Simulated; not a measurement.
Level of theory: DFT PBE, scalar-relativistic, plane waves, PAW. Settings: cutoff 420 eV, Γ-centred meshes spaced at most about 0.3 Å⁻¹, and about 0.25 Å⁻¹ or finer for metals (2π included), Gaussian smearing. No spin polarisation.

Each guess is relaxed in cell and atoms at zero pressure, on a coarse mesh first where it starts far from rest and then on a converged one. The steps can't lower the symmetry of the start, but it can rise. Energies are static (0 K, no zero-point motion).

Two unrelaxed guesses for ZnTe3O:

A.

```
CELL_PARAMETERS angstrom
4.70085 0.00000 0.00000
0.00000 4.70085 0.00000
0.00000 0.00000 4.72224
ATOMIC_POSITIONS crystal
Zn 0.50000 0.50000 0.48200
Te 0.50000 0.50000 0.01600
Te 0.50000 0.00000 0.51500
Te 0.00000 0.50000 0.51500
O 0.00000 0.00000 0.00000
```

B.

```
CELL_PARAMETERS angstrom
4.68985 0.00000 0.00000
0.00000 4.68985 0.00000
0.00000 0.00000 4.68985
ATOMIC_POSITIONS crystal
Zn 0.00000 0.00000 0.00000
Te 0.50000 0.00000 0.00000
Te 0.00000 0.50000 0.00000
Te 0.00000 0.00000 0.50000
O 0.50000 0.50000 0.50000
```

Task: Where do they end, and which end is lower?

Result: A ends lower, by 0.89 eV/atom. A: P4mm at 20.9 Å³/atom → P4mm at 29.1 Å³/atom; B: Pm-3m at 20.6 Å³/atom → Pm-3m (antiperovskite type) at 28.4 Å³/atom. Counting O or Te atoms around Zn (for each partner element, those within 1.25 times its shortest distance or 1.15 times the sum of covalent radii, where it is the nearest in units of that sum or under 1.3), the end of A has Zn 5 and the end of B has Zn 6. End of A. Conventional cell: a = 4.775 Å, c = 6.379 Å. Zn has 1 Te at 2.56 Å and 4 Te at 2.81 Å; around Te on a site of symmetry 4mm lies 1 Zn at 2.56 Å; around O lie 4 Te at 2.39 Å; 1 more site not described. End of B. Conventional cell: a = 5.218 Å. Zn is surrounded by 6 Te at 2.61 Å; around Te lie 2 Zn at 2.61 Å, 4 O at 3.69 Å and 8 Te at 3.69 Å; around O lie 12 Te at 3.69 Å (long contacts).

Ends held by symmetry can be saddle points. Neither end is the lowest form computed: that has space group P6/mmm (No. 191) and lies 166 meV/atom below the better end. Even the lowest of the cells shown lies +0.07 eV/atom against the elements. These runs have no spin–orbit coupling, which can matter for Te. Some types were kept out of the candidates beforehand, so the set may lack a known form.
